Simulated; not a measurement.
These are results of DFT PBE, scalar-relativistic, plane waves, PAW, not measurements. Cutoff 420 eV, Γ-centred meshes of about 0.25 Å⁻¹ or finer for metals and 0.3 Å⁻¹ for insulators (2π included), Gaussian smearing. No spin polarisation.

Temperature and zero-point effects are left out.

Two relaxed structures of ZnCdSe4S2:

A.

```yaml
crystal:
  lattice:
    - [4.48050, 0.00000, 0.00000]
    - [0.00000, 4.48050, 0.00000]
    - [0.00000, 0.00000, 12.11562]
  atoms:
    - { symbol: Zn, position: [0.00000, 0.00000, 0.00000] }
    - { symbol: Cd, position: [0.50000, 0.50000, 0.00000] }
    - { symbol: Se, position: [0.00000, 0.00000, 0.59067] }
    - { symbol: Se, position: [0.00000, 0.00000, 0.40933] }
    - { symbol: Se, position: [0.50000, 0.50000, 0.59068] }
    - { symbol: Se, position: [0.50000, 0.50000, 0.40932] }
    - { symbol: S, position: [0.00000, 0.50000, 0.10104] }
    - { symbol: S, position: [0.50000, 0.00000, 0.89896] }
```

B.

```yaml
crystal:
  lattice:
    - [4.44601, 0.00000, 0.00000]
    - [0.00000, 4.44601, 0.00000]
    - [0.00000, 0.00000, 12.36048]
  atoms:
    - { symbol: Zn, position: [0.00000, 0.00000, 0.00000] }
    - { symbol: Cd, position: [0.50000, 0.50000, 0.00000] }
    - { symbol: Se, position: [0.00000, 0.50000, 0.11939] }
    - { symbol: Se, position: [0.50000, 0.00000, 0.88062] }
    - { symbol: Se, position: [0.50000, 0.50000, 0.58768] }
    - { symbol: Se, position: [0.50000, 0.50000, 0.41232] }
    - { symbol: S, position: [0.00000, 0.00000, 0.57666] }
    - { symbol: S, position: [0.00000, 0.00000, 0.42334] }
```

Question: Which arrangement of the elements on these sites is preferred, and by what margin?

Answer: B is lower, by 21 meV/atom. The two share one framework of sites and differ in which element sits where. A has space group P-4m2 (No. 115), 30.4 Å³/atom and no gap on its mesh; B has space group P-4m2 (No. 115), 30.5 Å³/atom and a gap of 0.03 eV. Counting S or Se atoms around Cd and Zn (for each partner element, those within 1.25 times its shortest distance or 1.15 times the sum of covalent radii, where it is the nearest in units of that sum or under 1.3), A and B both have Zn 4, Cd 4. A holds Se–Se pairs (shortest 2.20 Å); B holds Se–Se pairs (shortest 2.17 Å) and S–S pairs (shortest 1.90 Å). In A, Zn has 4 S at 2.55 Å and 4 Cd at 3.17 Å; Cd has 4 S at 2.55 Å and 4 Zn at 3.17 Å; Se on its first site is surrounded by 1 Se at 2.20 Å; S has 2 Cd at 2.55 Å and 2 Zn at 2.55 Å; 1 more site not described. In B, Zn has 4 Se at 2.67 Å and 4 Cd at 3.14 Å; Cd has 4 Se at 2.67 Å and 4 Zn at 3.14 Å; Se on its first site has 2 Cd at 2.67 Å and 2 Zn at 2.67 Å; S has 1 S at 1.90 Å; 1 more site not described. Both come from trial cells of a structure search, whose lowest cell (Pm, 27.4 Å³/atom) lies 18 meV/atom below the lower of the two.

The k mesh leaves some 4 meV/atom of noise in the energy of each metallic cell. No dispersion correction is applied, so the spacing and binding between layers, chains or molecules are poorly described (P-4m2 at 30.4 Å³/atom, P-4m2 at 30.5 Å³/atom), and this can change margins and order among such cells. Small gaps are read on the mesh alone, and bands can cross between its points. Cells relaxed within their symmetry can be saddle points.

Run times: 3 of the runs behind this (PBE cell relaxation; inputs of 8 atoms) needed 1.7 to 23 min of wall time each, on 1 to 4 threads of Arm Neoverse N1. Launch command of the longest: `dft run input.yaml --threads 1 --pin off --max-ram 2560MiB --backend cpu --events-out ev --progress --plain --runs-dir out`. The hosts were shared, so the times are rough. The program was a development build.
